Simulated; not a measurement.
# LaBi, relaxed from a wurtzite start to space group P6_3/mmc (read at 0.02 Å)

Level of theory: DFT, PBE, scalar-relativistic, no spin polarisation; plane waves to 420 eV with PAW datasets, 8×8×4 k-mesh, Gaussian smearing of 0.05 eV; PAW files: the program's generated set soft_2.

```
CELL_PARAMETERS angstrom
5.65612 0.00000 0.00000
-2.82806 4.89834 0.00000
0.00000 0.00000 6.59019
ATOMIC_POSITIONS crystal
La 0.66667 0.33333 0.06260
La 0.33333 0.66667 0.56260
Bi 0.66667 0.33333 0.56260
Bi 0.33333 0.66667 0.06260
```

This is a trial structure: such lanthanide and actinide compounds mostly take the rock-salt structure.

The cell is relaxed to zero pressure at this level.

Path: Γ–M–K–Γ–A–L–H–A | L–M | H–K, with Γ = (0.000, 0.000, 0.000), M = (0.500, 0.000, 0.000), K = (0.333, 0.333, 0.000), A = (0.000, 0.000, 0.500), L = (0.500, 0.000, 0.500), H = (0.333, 0.333, 0.500) in reciprocal vectors of the calculation's cell.

Bands as a text map, energy in eV from the Fermi level (dashes), each leg drawn with the same width:
```
  2.75 | *** ******     ***** *****    *******  ***   **  **      **  ***  
  2.50 |******     *** ********   ** **         ****    *   **  ** *****   
  2.25 |**    ********* *   **     *******   ***    ******    ** **  ** ***
  2.00 |   **  **  *****  **  *****      ****        *    *********    ****
  1.75 |***  *************  ******        *****     *     *********  ******
  1.50 |*******************************************************************
  1.25 |*******************************************************************
  1.00 |**********      * *********           ******        **********     
  0.75 |***       ***  *    ****                               *     ****  
  0.50 |  ******     **   **                                    ***     ***
  0.25 |        ***     **                                               * 
  0.00 |**---------*****----**--------------------------------------------*
 -0.25 |  *         ****   *  *                                           *
 -0.50 |   *   *****    * *    *                                 **      * 
 -0.75 |    ***          *                                     **      **  
 -1.00 |    * ***********       *                            ******   *  **
 -1.25 |   *********** *****             ************     ***************  
 -1.50 |****************  ****** *     *********** ****   *****  ** *******
 -1.75 |****        *******************                ***      *        **
 -2.00 |   ***   ****   ***      * *                           *        *  
 -2.25 |      ***                 *****                 **    *****   **   
 -2.50 |                               **             **    ***      *     
 -2.75 |                                 *************    ***      **      
 -3.00 |                                                                   
 -3.25 |                                                                   
 -3.50 |                                                                   
 -3.75 |                                                                   
 -4.00 |                                                                   
        Γ      M      K      Γ      A      L      H      AL       MH      K
```

(1) By these bands, is it a metal or an insulator, and if it has a gap, where are the band edges on this path?

Answer:

(1) A semimetal or zero-gap crystal: the filled and empty bands only touch or barely overlap.

Formal charges La³⁺, Bi³⁻ balance and leave closed shells on every ion, yet the run finds no gap: the anions' valence bands overlap the cations' empty bands. Semilocal functionals make gaps too small, by up to about 1 eV in such compounds, so the real crystal may have a narrow gap or be a semimetal.

Spin–orbit coupling, which matters for such heavy elements, is left out. At this volume the filled and empty bands only touch, so this is a zero-gap semimetal rather than a metal, and a semilocal functional can cause such a touching.

Run time: the PBE single point behind this (4 atoms in its input) took 42 s (wall time) on 2 threads of Arm Neoverse V2, with a peak memory of 0.86 GiB. Command: `dft run input.yaml --threads 2 --pin off --max-ram 2662MiB --backend cpu --events-out ev --progress --plain --runs-dir out`. The host was shared, and the program was a development build.
